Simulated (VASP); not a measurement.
# Ni: spin and orbital moments with spin-orbit coupling

Ni, Im-3m (no. 229), 1 atom in the cell. LDA, spin-orbit coupling; PAW potentials Ni (LDA set).

U: none.

## Input

INCAR:
```
PREC = Accurate ; ENCUT = 600
EDIFF = 1E-7 ; NELM = 200
ALGO = Normal ; ISMEAR = -5
SIGMA = 0.05 ; LREAL = F
LASPH = T ; LMAXMIX = 4
LORBIT = 11 ; LWAVE = F
LCHARG = F ; GGA = CA
VOSKOWN = 1 ; GGA_COMPAT = F
ISYM = -1 ; LSORBIT = T
LORBMOM = T ; MAGMOM = 0 0 1.5
NBANDS = 24 ; AMIX = 0.2
BMIX = 1E-4 ; AMIX_MAG = 0.8
BMIX_MAG = 1E-4
```

KPOINTS:
```
Automatic mesh
0
Gamma
  23 23 23
  0 0 0
```

POSCAR:
```
Ni
1.0
   -1.3837154700      1.3837154700      1.3837154700
    1.3837154700     -1.3837154700      1.3837154700
    1.3837154700      1.3837154700     -1.3837154700
Ni
1
Direct
    0.0000000000      0.0000000000      0.0000000000
```

Commands:
```
cat potpaw_LDA.64/Ni/POTCAR > POTCAR
mpirun -np 4 vasp_ncl > vasp.out
```

## Result

- Sizes of the spin moments (muB): 0.51
- Orbital moments along the spin (muB): 0.039

VASP 6.6.1 took 1355 s on 4 cores (Intel Xeon 6975P-C (Granite Rapids)), a shared host.
